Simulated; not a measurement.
TiNi: from a trial structure to a relaxed crystal

All numbers below come from DFT PBE, scalar-relativistic, plane waves, PAW. Cutoff 420 eV, Γ-centred k mesh, Gaussian smearing, no spin polarisation in the final step.

The start puts TiNi on the FeSi (B20) structure type (P2_13, No. 198), with Ti in place of Fe, Ni in place of Si, at a guessed volume.

```
CELL_PARAMETERS angstrom
4.70874 0.00000 0.00000
0.00000 4.70874 0.00000
0.00000 0.00000 4.70874
ATOMIC_POSITIONS crystal
Ti 0.13400 0.13400 0.13400
Ti 0.36600 0.86600 0.63400
Ti 0.63400 0.36600 0.86600
Ti 0.86600 0.63400 0.36600
Ni 0.84450 0.84450 0.84450
Ni 0.65550 0.15550 0.34450
Ni 0.34450 0.65550 0.15550
Ni 0.15550 0.34450 0.65550
```

Steps on the 4×4×4 mesh (8 atoms). 6 of 6 steps are shown, and the free energy counts from the last. Trial steps that were taken back and renewals of the plane-wave basis can be among the rows.

| step | ΔF (meV/atom) | V (Å³/atom) | P (GPa) | largest force component (eV/Å) |
| --- | --- | --- | --- | --- |
| 1 | 130.2 | 13.05 | 14.84 | 0.731 |
| 2 | 63.6 | 13.91 | 2.71 | 0.528 |
| 3 | 28.8 | 14.17 | -1.22 | 0.360 |
| 4 | 1.6 | 14.05 | 0.15 | 0.067 |
| 5 | 0.2 | 14.04 | -0.02 | 0.029 |
| 6 | 0.0 | 14.04 | 0.00 | 0.029 |

A final relaxation ran on a 8×8×8 mesh. The relaxed crystal, P2_13 (No. 198):

Space group P2_13 (No. 198). a = 4.823 Å, b = 4.823 Å, c = 4.823 Å, α = 90.00°, β = 90.00°, γ = 90.00°
```csv
atom,site,symmetry,x,y,z
Ti,4a,.3.,0.1688,0.1688,0.1688
Ni,4a,.3.,0.8435,0.8435,0.8435
```

| Property | Result |
| --- | --- |
| Volume per atom | 14.02 Å³ |
| Density | 6.31 g/cm³ |
| Energy over the elements | -0.25 eV/atom |
| Gap on the 8×8×8 mesh | 0 eV (a metal) |

Formation energies are uncorrected and refer to the elements' standard structures at the same level.

The final run used a 8×8×8 mesh on its 8-atom cell and 0.10 eV smearing. The k mesh leaves about 4 meV/atom of noise in metals.

A structure relaxed within its symmetry needn't be a true minimum.

Cost: 3 runs of about 6.3 core-minutes in all, on Intel Xeon Platinum 8259CL (Skylake/Cascade Lake) (shared hosts).